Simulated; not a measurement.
The elements of this relaxed trial crystal are hidden behind letters.

```
lattice vectors (Å)
   0.0000    2.7293    2.7293
   2.7293    0.0000    2.7293
   2.7293    2.7293    0.0000
fractional positions
X 0.0000 0.0000 0.0000
Z 0.2500 0.2500 0.2500
Z 0.7500 0.7500 0.7500
```

Level of theory: DFT PBE, scalar-relativistic, plane waves, PAW, and for the lanthanide a 4f-in-core norm-conserving potential. Plane waves to 690 eV, a 14×14×14 mesh through Γ for the 3-atom cell and 0.10 eV Gaussian smearing; no spin polarisation.

* Space group: Fm-3m (No. 225)
* Conventional cell: a = 5.459 Å
* Volume per atom: 13.55 Å³
* Density: 7.80 g/cm³
* Energy over the elements: −2.66 eV/atom
* Gap on the 14×14×14 mesh of the 3-atom cell: 0 eV (a metal)

Energies are uncorrected and count from the elements' standard states at the same level.

Q: X is a lanthanide and Z is a p-block element of period 2. Which elements are they?

A: X = Tb, Z = O, so the formula is TbO2, here in the fluorite type. Density times volume gives a mean mass of 7.80 × 13.55/1.6605 = 63.6 u per atom, and this set has 63.6 u. Among the elements that the hints allow, noble gases aside, only these give it. Tb has 8 O at 2.36 Å; around O lie 4 Tb at 2.36 Å and 6 O at 2.73 Å.

An odd number of valence electrons (the lanthanide is held trivalent, its 4f shell in the core) allows no gap without spin; another valence of the lanthanide, a larger cell or a magnetic state could open one. The cell is a metal run without spin; a magnetic state may lie lower. Symmetry constrained the relaxation, so the result can be a saddle point.

The lanthanide is trivalent by construction, without f bands, f moments or other valences. The reference runs of the other elements, and any phases without the lanthanide, used 420 eV, which shifts energies against them by under 10 meV/atom. The lanthanide's reference is the lowest of its hcp, dhcp and fcc cells.

Wall-clock times with 3 atoms in the input, where recorded: PBE single point, 1.4 s; PBE cell relaxation (2 runs), 5.9 to 38 s each. They ran on one thread of Arm Neoverse V2. Launch command: `dft run input.yaml --threads 1 --pin off --max-ram 2560MiB --backend cpu --events-out ev --progress --plain --runs-dir out`. The times give a sense of scale, and aren't a controlled comparison. The hosts were shared, so the times are rough. The program was a development build.
